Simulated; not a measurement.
**The perfect (4,0) GaN nanotube**

Aim: is the (4,0) GaN nanotube a metal or a semiconductor?

Method: DFT PBE, plane waves, PAW; relaxation of a wire's period, in the first sound run; inputs show where later runs differ.

## Step 1: Starting point

The cell holds 16 atoms: 8 Ga and 8 N. Cell: a = 10.880 Å, b = 10.880 Å, c = 5.550 Å, α = 90.0°, β = 90.0°, γ = 90.0°. Vacuum lies along a and b. The structure's axis is c.

As a file:

```cif
data_structure
_symmetry_space_group_name_H-M 'P 1'
_symmetry_Int_Tables_number 1
_cell_length_a 10.8800
_cell_length_b 10.8800
_cell_length_c 5.5500
_cell_angle_alpha 90.000
_cell_angle_beta 90.000
_cell_angle_gamma 90.000
_cell_volume 656.98
loop_
_atom_site_label
_atom_site_type_symbol
_atom_site_fract_x
_atom_site_fract_y
_atom_site_fract_z
_atom_site_occupancy
Ga1 Ga 0.31250 0.49999 0.00000 1
Ga2 Ga 0.49999 0.68748 0.00000 1
Ga3 Ga 0.49999 0.31250 0.00000 1
Ga4 Ga 0.68748 0.49999 0.00000 1
N5 N 0.31250 0.49999 0.33333 1
N6 N 0.49999 0.68748 0.33333 1
N7 N 0.49999 0.31250 0.33333 1
N8 N 0.68748 0.49999 0.33333 1
Ga9 Ga 0.36742 0.63257 0.50000 1
Ga10 Ga 0.36742 0.36742 0.50000 1
Ga11 Ga 0.63257 0.63257 0.50000 1
Ga12 Ga 0.63257 0.36742 0.50000 1
N13 N 0.36742 0.63257 0.83333 1
N14 N 0.36742 0.36742 0.83333 1
N15 N 0.63257 0.63257 0.83333 1
N16 N 0.63257 0.36742 0.83333 1
```

## Step 2: The relaxed wire

Band widths follow the bond lengths, so the wire is relaxed first. The atoms and the third cell vector are free; the box across stays fixed as vacuum. A Fermi-Dirac smearing is set since the result may be a metal. The pressure printed is a third of the stress's trace over the whole box, vacuum included; only the stress along the axis is relaxed.

Input file input.yaml:

```yaml
crystal:
  lattice:
    - [10.88, 0.0, 0.0]
    - [0.0, 10.88, 0.0]
    - [0.0, 0.0, 5.55]
  atoms:
    - { symbol: Ga, position: [0.3125, 0.499992363, 0.0] }
    - { symbol: Ga, position: [0.499992363, 0.687484727, 0.0] }
    - { symbol: Ga, position: [0.499992363, 0.3125, 0.0] }
    - { symbol: Ga, position: [0.687484727, 0.499992363, 0.0] }
    - { symbol: "N", position: [0.3125, 0.499992363, 0.333333333] }
    - { symbol: "N", position: [0.499992363, 0.687484727, 0.333333333] }
    - { symbol: "N", position: [0.499992363, 0.3125, 0.333333333] }
    - { symbol: "N", position: [0.687484727, 0.499992363, 0.333333333] }
    - { symbol: Ga, position: [0.367415242, 0.632569485, 0.5] }
    - { symbol: Ga, position: [0.367415242, 0.367415242, 0.5] }
    - { symbol: Ga, position: [0.632569485, 0.632569485, 0.5] }
    - { symbol: Ga, position: [0.632569485, 0.367415242, 0.5] }
    - { symbol: "N", position: [0.367415242, 0.632569485, 0.833333333] }
    - { symbol: "N", position: [0.367415242, 0.367415242, 0.833333333] }
    - { symbol: "N", position: [0.632569485, 0.632569485, 0.833333333] }
    - { symbol: "N", position: [0.632569485, 0.367415242, 0.833333333] }
kpoints:
  mp_grid: { grid: [1, 1, 15] }
scf:
  occupations: { method: fermi_dirac, width: 0.05 }
hamiltonian:
  xc: pbe
relax:
  cell: { fix: [a, b, alpha, beta, gamma] }
  max_steps: 45
  f_tol: 0.03
```

Command:

```bash
$ dft run input.yaml --threads 4 --pin off --max-ram 16384MiB --backend cpu --events-out ev --progress --plain --runs-dir out
```

Numbers of over 12 decimals in the logs are rounded to 6 here.

Output:

```text
Engine: dft, x86_64-unknown-linux-gnu
Pseudopotentials: kind: paw
Pseudopotential: Ga, paw, valence charge 13, recommended cutoff 420 eV (normal), Ga.paw
Pseudopotential: N, paw, valence charge 5, recommended cutoff 420 eV (normal), N.paw
Functional definition: PBE
  parameter kappa = 0.804
  parameter beta = 0.066725
  exchange = pbe_x(kappa = kappa, mu = beta*pi^2/3)
  correlation = pbe_c(beta = beta)
Crystal: 16 atoms, lattice volume = 656.978 Å³
Basis set: ecut = 420 eV, 12859 PW (Γ), exchange–correlation on 150×150×80 points (8 copies of the dense FFT grid, shifted against one another)
Bands: 88, of which v1, the nominal top of the filled ones, is band 72 counted from 1 (71 counted from 0)
Symmetry: 8 space group operations
Space group: P4mm (ITA 99), of the structure as read, at distance tolerance 8.7e-5 Å
k-points: 8 of 15 (time reversal used)
Non-local potential: Ga, projectors of the file, l = 0: 2, l = 1: 2, l = 2: 3, l = 3: 1
Non-local potential: N, projectors of the file, l = 0: 2, l = 1: 2, l = 2: 1
PAW form: soft (Blöchl's): semilocal exchange-correlation on the pseudo side does not see the compensation charge
PAW one-centre angular grid: Ga, 590 points (default); XC on 64 Gauss nodes
PAW one-centre angular grid: N, 110 points (default); XC on 64 Gauss nodes
Initial density: superposition of atomic densities (neutral atoms: chi_scale 0, normalization atom), corrected by the library's trained network
Initial wavefunctions: pseudopotential atomic-orbital guess
Functional: x = pbe(κ = 0.804, μ = 0.219515), c = pbe(β = 0.066725)
SCF iter   1: F=—  HF=-33331.263941 eV  |F-HF|=—  |Δ(HF+E_count)|=         —  Δρ=2.65e-3  dr2=4.54e-2  ethr=1.77e-3  ⟨swp⟩=6.5  Hψ=2938  notcnv=0  defer=25
preconditioner: auto → Resta (q_TF=auto, 2.118 Å⁻¹)  ε∞=2.4  [insulator: Δε(μ)=1.277 eV  Ē_g=14.512 eV  σ=0.050 eV  W_gap=1.00  n_scr=102 (ndim 8)  ℏωp=17.4 eV  f_vac=0.629  D(μ)=0.00/eV (n_scr^D=0)  ε∞_Penn≈2.4  vacuum switching on, ρ_ref=1.5e-2 e/Å³]
SCF iter   2: F=—  HF=-33331.266583 eV  |F-HF|=—  |Δ(HF+E_count)|=   2.64e-3  Δρ=1.37e-3  dr2=8.13e-3  ethr=3.15e-5  ⟨swp⟩=2.0  Hψ=1068  notcnv=0  defer=62
SCF iter   3: F=—  HF=-33331.269128 eV  |F-HF|=—  |Δ(HF+E_count)|=   2.55e-3  Δρ=5.62e-4  dr2=2.54e-3  ethr=5.65e-6  ⟨swp⟩=2.0  Hψ=1267  notcnv=0  defer=62
SCF iter   4: F=—  HF=-33331.269313 eV  |F-HF|=—  |Δ(HF+E_count)|=   1.84e-4  Δρ=1.56e-4  dr2=1.78e-4  ethr=1.76e-6  ⟨swp⟩=2.0  Hψ=919  notcnv=0  defer=62
SCF iter   5: F=—  HF=-33331.269343 eV  |F-HF|=—  |Δ(HF+E_count)|=   3.07e-5  Δρ=8.52e-5  dr2=4.82e-5  ethr=1.23e-7  ⟨swp⟩=2.0  Hψ=1218  notcnv=0  defer=62
SCF iter   6: F=—  HF=-33331.269055 eV  |F-HF|=—  |Δ(HF+E_count)|=   2.88e-4  Δρ=2.90e-5  dr2=5.28e-6  ethr=3.35e-8  ⟨swp⟩=2.0  Hψ=856  notcnv=0  defer=62
SCF iter   7: F=—  HF=-33331.269057 eV  |F-HF|=—  |Δ(HF+E_count)|=   2.24e-6  Δρ=9.31e-6  dr2=3.96e-7  ethr=3.66e-9  ⟨swp⟩=2.0  Hψ=1218  notcnv=0  defer=62
SCF iter   8: F=-33331.269058 eV  HF=-33331.269058 eV  |F-HF|=4.23e-8  |Δ(HF+E_count)|=   1.38e-7  Δρ=2.84e-6  dr2=4.33e-8  ethr=6.94e-11  ⟨swp⟩=4.4  Hψ=2468  notcnv=0
SCF 1 converged in 8 iterations: F = -33331.269058 eV  dr2 = 4.33e-8
  greatest PAW one-centre occupation: 0.996 electrons in one spin orbital (limit 2), on the Ga atom at site 11 (counted from 0), in its partial waves of l = 2
relax step   1: F+E_penalty+E_count = -33331.26905759 eV  Δ(F+E_penalty+E_count) = +0.000e0 eV  max|allowed force component| = 2.148e0 eV/Å  Δτ_max = 0.0000 Å  P = +3.807 GPa  Ω = 656.978 Å³  fix = [a, b, alpha, beta, gamma]  reactions: a +5.162, b +5.162 GPa  (8 SCF iters, dr2 threshold 1.00e-7 eV, accepted)
Crystal: 16 atoms, lattice volume = 643.835 Å³
Basis set: ecut = 420 eV, 12643 PW (Γ), exchange–correlation on 150×150×80 points (8 copies of the dense FFT grid, shifted against one another)
Initial density: handed on by an earlier stage of this run
Initial wavefunctions: those handed on with the density
iter 1 solved again at ethr=1.38e-3 eV; its pass at ethr=3.10e-3 eV (dr2=1.99e0 eV) is discarded
SCF iter   1: F=—  HF=-33333.759211 eV  |F-HF|=—  |Δ(HF+E_count)|=         —  Δρ=1.36e-2  dr2=1.99e0  ethr=1.38e-3  ⟨swp⟩=2.6  Hψ=3545  notcnv=0
preconditioner: auto → Resta (q_TF=auto, 2.126 Å⁻¹)  ε∞=2.5  [insulator: Δε(μ)=1.444 eV  Ē_g=14.484 eV  σ=0.050 eV  W_gap=1.00  n_scr=102 (ndim 8)  ℏωp=17.6 eV  f_vac=0.612  D(μ)=0.00/eV (n_scr^D=0)  ε∞_Penn≈2.5  vacuum switching on, ρ_ref=1.5e-2 e/Å³]
SCF iter   2: F=—  HF=-33333.205146 eV  |F-HF|=—  |Δ(HF+E_count)|=   5.54e-1  Δρ=5.46e-3  dr2=1.41e-1  ethr=1.38e-3  ⟨swp⟩=4.0  Hψ=1209  notcnv=0  defer=3
SCF iter   3: F=—  HF=-33333.177185 eV  |F-HF|=—  |Δ(HF+E_count)|=   2.80e-2  Δρ=1.72e-3  dr2=1.16e-2  ethr=9.77e-5  ⟨swp⟩=3.2  Hψ=1427  notcnv=0  defer=24
SCF iter   4: F=—  HF=-33333.177717 eV  |F-HF|=—  |Δ(HF+E_count)|=   5.32e-4  Δρ=8.42e-4  dr2=3.83e-3  ethr=8.06e-6  ⟨swp⟩=2.0  Hψ=1245  notcnv=0  defer=24
SCF iter   5: F=—  HF=-33333.175907 eV  |F-HF|=—  |Δ(HF+E_count)|=   1.81e-3  Δρ=1.71e-4  dr2=1.40e-4  ethr=2.66e-6  ⟨swp⟩=2.0  Hψ=1247  notcnv=0  defer=24
SCF iter   6: F=—  HF=-33333.175686 eV  |F-HF|=—  |Δ(HF+E_count)|=   2.21e-4  Δρ=1.02e-4  dr2=7.37e-5  ethr=9.69e-8  ⟨swp⟩=2.0  Hψ=1255  notcnv=0  defer=24
SCF iter   7: F=—  HF=-33333.175664 eV  |F-HF|=—  |Δ(HF+E_count)|=   2.20e-5  Δρ=2.38e-5  dr2=9.09e-6  ethr=5.12e-8  ⟨swp⟩=2.0  Hψ=1208  notcnv=0  defer=24
SCF iter   8: F=-33333.175663 eV  HF=-33333.175663 eV  |F-HF|=1.14e-7  |Δ(HF+E_count)|=   1.34e-6  Δρ=7.56e-6  dr2=4.84e-7  ethr=1.11e-9  ⟨swp⟩=5.0  Hψ=2641  notcnv=0
SCF 2 converged in 8 iterations: F = -33333.175663 eV  dr2 = 4.84e-7
  greatest PAW one-centre occupation: 0.996 electrons in one spin orbital (limit 2), on the Ga atom at site 9 (counted from 0), in its partial waves of l = 2
relax step   2: F+E_penalty+E_count = -33333.17566271 eV  Δ(F+E_penalty+E_count) = -1.907e0 eV  max|allowed force component| = 8.686e-1 eV/Å  Δτ_max = 0.1745 Å  P = +1.590 GPa  Ω = 643.835 Å³  energy of the carried Pulay correction = +1.076e-2 eV  fix = [a, b, alpha, beta, gamma]  reactions: a +2.032, b +2.032 GPa  (8 SCF iters, dr2 threshold 1.60e-6 eV, accepted)
Crystal: 16 atoms, lattice volume = 637.382 Å³
Basis set: ecut = 420 eV, 12513 PW (Γ), exchange–correlation on 150×150×80 points (8 copies of the dense FFT grid, shifted against one another)
iter 1 solved again at ethr=7.13e-4 eV; its pass at ethr=3.10e-3 eV (dr2=1.03e0 eV) is discarded
SCF iter   1: F=—  HF=-33333.806809 eV  |F-HF|=—  |Δ(HF+E_count)|=         —  Δρ=9.55e-3  dr2=1.01e0  ethr=7.13e-4  ⟨swp⟩=3.4  Hψ=3268  notcnv=0
[...]
relax step   4: F+E_penalty+E_count = -33333.53271278 eV  Δ(F+E_penalty+E_count) = -2.327e-2 eV  max|allowed force component| = 1.160e-1 eV/Å  Δτ_max = 0.0412 Å  P = -0.242 GPa  Ω = 637.619 Å³  energy of the carried Pulay correction = +1.592e-2 eV  fix = [a, b, alpha, beta, gamma]  reactions: a -0.179, b -0.179 GPa  (6 SCF iters, dr2 threshold 1.60e-6 eV, accepted)
[...]
relax step   5: F+E_penalty+E_count = -33333.53995664 eV  Δ(F+E_penalty+E_count) = -7.244e-3 eV  max|allowed force component| = 7.140e-2 eV/Å  Δτ_max = 0.0147 Å  P = +0.044 GPa  Ω = 637.457 Å³  energy of the carried Pulay correction = +1.605e-2 eV  fix = [a, b, alpha, beta, gamma]  reactions: a -0.009, b -0.009 GPa  (6 SCF iters, dr2 threshold 8.41e-7 eV, accepted)
[...]
relax step   6: F+E_penalty+E_count = -33333.54099583 eV  Δ(F+E_penalty+E_count) = -1.039e-3 eV  max|allowed force component| = 3.053e-3 eV/Å  Δτ_max = 0.0022 Å  P = +0.022 GPa  Ω = 637.497 Å³  energy of the carried Pulay correction = +1.602e-2 eV  fix = [a, b, alpha, beta, gamma]  reactions: a +0.038, b +0.038 GPa  (5 SCF iters, dr2 threshold 3.19e-7 eV, accepted)
[...]
relax step   7: F+E_penalty+E_count = -33333.52850266 eV  Δ(F+E_penalty+E_count) = +1.249e-2 eV  max|allowed force component| = 3.786e-3 eV/Å  Δτ_max = 0.0000 Å  P = -0.002 GPa  Ω = 637.497 Å³  fix = [a, b, alpha, beta, gamma]  reactions: a +0.026, b +0.026 GPa  stress off target by 5.86e-2 GPa on what of the cell is left free  SCF on the basis re-selected at this cell (its energy is not comparable with the rows above)  (7 SCF iters)
[...]
relax step   8: F+E_penalty+E_count = -33333.52899204 eV  Δ(F+E_penalty+E_count) = -4.894e-4 eV  max|allowed force component| = 9.089e-4 eV/Å  Δτ_max = 0.0011 Å  P = +0.023 GPa  Ω = 636.985 Å³  energy of the carried Pulay correction = +4.264e-4 eV  fix = [a, b, alpha, beta, gamma]  reactions: a +0.025, b +0.025 GPa  (6 SCF iters, dr2 threshold 8.58e-9 eV, accepted)
iter 1 solved again at ethr=6.97e-8 eV; its pass at ethr=3.10e-3 eV (dr2=1.00e-4 eV) is discarded
SCF iter   1: F=—  HF=-33333.529018 eV  |F-HF|=—  |Δ(HF+E_count)|=         —  Δρ=1.79e-6  dr2=6.58e-9  ethr=6.97e-8  ⟨swp⟩=4.0  Hψ=5324  notcnv=0
eigensolver tolerance schedule: the retry pair's looser diagonalisation over-reported the residual by 15254.41 of it (diagonalisation noise at 0.52 of the residual, at the tolerance the schedule requests for it); recorded, not acted on — ethr = c·dr2/N_el stays at c = 1.0e-1
preconditioner: auto → Resta (q_TF=auto, 2.129 Å⁻¹)  ε∞=2.5  [insulator: Δε(μ)=1.661 eV  Ē_g=14.627 eV  σ=0.050 eV  W_gap=1.00  n_scr=102 (ndim 8)  ℏωp=17.7 eV  f_vac=0.609  D(μ)=0.00/eV (n_scr^D=0)  ε∞_Penn≈2.5  vacuum switching on, ρ_ref=1.6e-2 e/Å³]
SCF iter   2: F=—  HF=-33333.528812 eV  |F-HF|=—  |Δ(HF+E_count)|=   2.06e-4  Δρ=1.07e-6  dr2=3.23e-9  ethr=4.57e-12  ⟨swp⟩=3.5  Hψ=1928  notcnv=0
SCF iter   3: F=—  HF=-33333.528812 eV  |F-HF|=—  |Δ(HF+E_count)|=   2.46e-9  Δρ=5.93e-7  dr2=8.11e-10  ethr=2.24e-12  ⟨swp⟩=2.0  Hψ=884  notcnv=0
SCF iter   4: F=—  HF=-33333.528812 eV  |F-HF|=—  |Δ(HF+E_count)|=   1.41e-9  Δρ=2.19e-7  dr2=2.27e-10  ethr=1.00e-12  ⟨swp⟩=2.0  Hψ=887  notcnv=0
SCF iter   5: F=-33333.528812 eV  HF=-33333.528812 eV  |F-HF|=1.46e-11  |Δ(HF+E_count)|=  1.89e-10  Δρ=7.77e-8  dr2=2.08e-11  ethr=1.00e-12  ⟨swp⟩=4.0  Hψ=2458  notcnv=0
SCF 9 converged in 5 iterations: F = -33333.528812 eV  dr2 = 2.08e-11
relax step   9: F+E_penalty+E_count = -33333.52881156 eV  Δ(F+E_penalty+E_count) = +1.805e-4 eV  max|allowed force component| = 8.707e-4 eV/Å  Δτ_max = 0.0000 Å  P = +0.022 GPa  Ω = 636.985 Å³  fix = [a, b, alpha, beta, gamma]  reactions: a +0.025, b +0.025 GPa  stress off target by 1.69e-2 GPa on what of the cell is left free  SCF on the basis re-selected at this cell (its energy is not comparable with the rows above)  (5 SCF iters)
basis re-selected at this cell: Δ(F+E_penalty+E_count) = +1.805e-4 eV, ΔP = -0.001 GPa vs the last step (what re-selecting the basis moved, of the pressure what is left beyond the Pulay correction that the steps carried, after the strain that the cell walked since its last selection, with what the two solves' SCF thresholds leave and, on support functions, any second-order correction that the steps lacked; it is no m [...]
SCF converged after 5 iterations
Free energy (F): -33333.528812 eV
Harris-Foulkes:  -33333.528812 eV  (|F-HF|=1.46e-11)
Internal energy: -33333.528811 eV  (E = F + TS)
E sigma→0 (E₀):  -33333.528812 eV
Entropy (-TS):   -0.000000 eV (-0.000 meV/atom)
Fermi energy:    -0.436577 eV
--- Per-component energies (eV) ---
  E_band       = -1598.361053
  E_kinetic    = 1949.642294
  E_local      = -50834.147034  (includes V_loc(G=0)·N_el)
  E_nonlocal   = 3784.027616
  E_hartree    = 24015.997322
  E_xc         = -1021.426979
  E_vxc        = -1059.148350  (∫ρ·V_xc dr)
  E_paw        = -16945.417726  (= ΣΔE_a)
  E_vpaw       = -3470.730090  (= ΣTr[D̂ρ^β])
  E_aug_tail   = -0.000238  (compensation charges beyond the density's cutoff)
  E_ewald      = 5717.795934
  E_smearing   = -0.000000  (= −TS)
  E_closure    = -0.000000  (closes the sum)
  Σ components = -33333.528812   (vs F -33333.528812, Δ=0.00e0)
--- Forces (eV/Å), atoms counted from 1 ---
  atom   1  Ga    -0.00083899    -0.00000000     0.00087031
  atom   2  Ga     0.00000000     0.00083899     0.00087031
  atom   3  Ga     0.00000000    -0.00083899     0.00087031
  atom   4  Ga     0.00083899    -0.00000000     0.00087031
  atom   5  N     -0.00044828     0.00000000    -0.00010546
  atom   6  N     -0.00000000     0.00044828    -0.00010546
  atom   7  N     -0.00000000    -0.00044828    -0.00010546
  atom   8  N      0.00044828     0.00000000    -0.00010546
  atom   9  Ga    -0.00032810     0.00032810    -0.00072304
  atom  10  Ga    -0.00032810    -0.00032810    -0.00072304
  atom  11  Ga     0.00032810     0.00032810    -0.00072304
  atom  12  Ga     0.00032810    -0.00032810    -0.00072304
  atom  13  N     -0.00065484     0.00065484    -0.00004346
  atom  14  N     -0.00065484    -0.00065484    -0.00004346
  atom  15  N      0.00065484     0.00065484    -0.00004346
  atom  16  N      0.00065484    -0.00065484    -0.00004346
  max |Σ_I F_I| component: 6.61e-6 eV/Å
--- Stress (GPa, compression-positive) ---
        0.024811       0.000000       0.000000
        0.000000       0.024811       0.000000
        0.000000       0.000000       0.016850
  P = ⅓ Tr σ = 0.0222 GPa (0.222 kbar)
--- Relaxed structure (7 steps of the walk, 7 accepted, 2 SCFs on fresh bases) ---
  F+E_penalty+E_count = -33333.52881156 eV   max|allowed force component| = 8.707e-4 eV/Å   (the final SCF, on the basis selected at the relaxed cell)
  cell:  # Å, volume = 636.9846 Å³
    - [10.88, 0.0, 0]
    - [0.0, 10.88, 0.0]
    - [0, 0.0, 5.381101]
  atoms:
    - { symbol: Ga, position: [0.308130, 0.499992, -0.00525808] }
    - { symbol: Ga, position: [0.499992, 0.691854, -0.00525808] }
    - { symbol: Ga, position: [0.499992, 0.308130, -0.00525808] }
    - { symbol: Ga, position: [0.691854, 0.499992, -0.00525808] }
    - { symbol: N, position: [0.286041, 0.499992, 0.338566] }
    - { symbol: N, position: [0.499992, 0.713944, 0.338566] }
    - { symbol: N, position: [0.499992, 0.286041, 0.338566] }
    - { symbol: N, position: [0.713944, 0.499992, 0.338566] }
    - { symbol: Ga, position: [0.364286, 0.635699, 0.494777] }
    - { symbol: Ga, position: [0.364286, 0.364286, 0.494777] }
    - { symbol: Ga, position: [0.635699, 0.635699, 0.494777] }
    - { symbol: Ga, position: [0.635699, 0.364286, 0.494777] }
    - { symbol: N, position: [0.348686, 0.651299, 0.838582] }
    - { symbol: N, position: [0.348686, 0.348686, 0.838582] }
    - { symbol: N, position: [0.651299, 0.651299, 0.838582] }
    - { symbol: N, position: [0.651299, 0.348686, 0.838582] }
```

It took 61 s on 4 threads of Intel Xeon Platinum 8375C at 2.90GHz (Ice Lake), shared host; peak memory 1.5 GiB; 3.8 min of CPU time.

Relaxation path:

```csv
step,energy less that of the first step (eV),largest force component (eV/Å),pressure (GPa),volume (Å³)
1,0.0000,2.1476,3.81,656.98
2,-1.9066,0.8686,1.59,643.83
3,-2.2404,0.2695,0.28,637.38
4,-2.2637,0.1160,-0.24,637.62
5,-2.2709,0.0714,0.04,637.46
6,-2.2719,0.0031,0.02,637.50
7*,-2.2594,0.0038,0.00,637.50
8,-2.2599,0.0009,0.02,636.98
9*,-2.2598,0.0009,0.02,636.98
```

Relaxation steps marked * repeat the geometry before them on a plane-wave basis chosen anew for their cell, so energy and pressure can jump there.

The run keeps the 8 symmetry operations that it works with, so distortions that break them were not tested.

```csv
cell as run,before,after,change
c (Å),5.550,5.381,-3.0 %
```

The atoms that moved most (Å, along periodic axes as changes of fractional coordinates times the final cell, across vacuum about the mean position):

```csv
atom,dx,dy,dz,length
N14,-0.204,-0.204,0.028,0.290
N13,-0.204,0.204,0.028,0.290
N16,0.204,-0.204,0.028,0.290
N15,0.204,0.204,0.028,0.290
N5,-0.288,0.000,0.028,0.289
N7,0.000,-0.288,0.028,0.289
N6,0.000,0.288,0.028,0.289
N8,0.288,0.000,0.028,0.289
```

The relaxed structure:

```cif
data_structure
_symmetry_space_group_name_H-M 'P 1'
_symmetry_Int_Tables_number 1
_cell_length_a 10.8800
_cell_length_b 10.8800
_cell_length_c 5.3811
_cell_angle_alpha 90.000
_cell_angle_beta 90.000
_cell_angle_gamma 90.000
_cell_volume 636.98
loop_
_atom_site_label
_atom_site_type_symbol
_atom_site_fract_x
_atom_site_fract_y
_atom_site_fract_z
_atom_site_occupancy
Ga1 Ga 0.30813 0.49999 0.99474 1
Ga2 Ga 0.49999 0.69185 0.99474 1
Ga3 Ga 0.49999 0.30813 0.99474 1
Ga4 Ga 0.69185 0.49999 0.99474 1
N5 N 0.28604 0.49999 0.33857 1
N6 N 0.49999 0.71394 0.33857 1
N7 N 0.49999 0.28604 0.33857 1
N8 N 0.71394 0.49999 0.33857 1
Ga9 Ga 0.36429 0.63570 0.49478 1
Ga10 Ga 0.36429 0.36429 0.49478 1
Ga11 Ga 0.63570 0.63570 0.49478 1
Ga12 Ga 0.63570 0.36429 0.49478 1
N13 N 0.34869 0.65130 0.83858 1
N14 N 0.34869 0.34869 0.83858 1
N15 N 0.65130 0.65130 0.83858 1
N16 N 0.65130 0.34869 0.83858 1
```

This step gave:

* cell length along the wire: 5.381 Å

The cell's length comes to 5.381 Å with spin left out.

(Part 1 of 3 ends here.)

[Logs are printed without paths, hosts, clocks, repeated set-up lines and the standing remarks that a program may print on its own settings, such as how far it seeks lower states.]

[Hosts, paths, dates, database ids (printed as entryN), source tags and the programs' standing remarks are cut or masked in the printed files.]
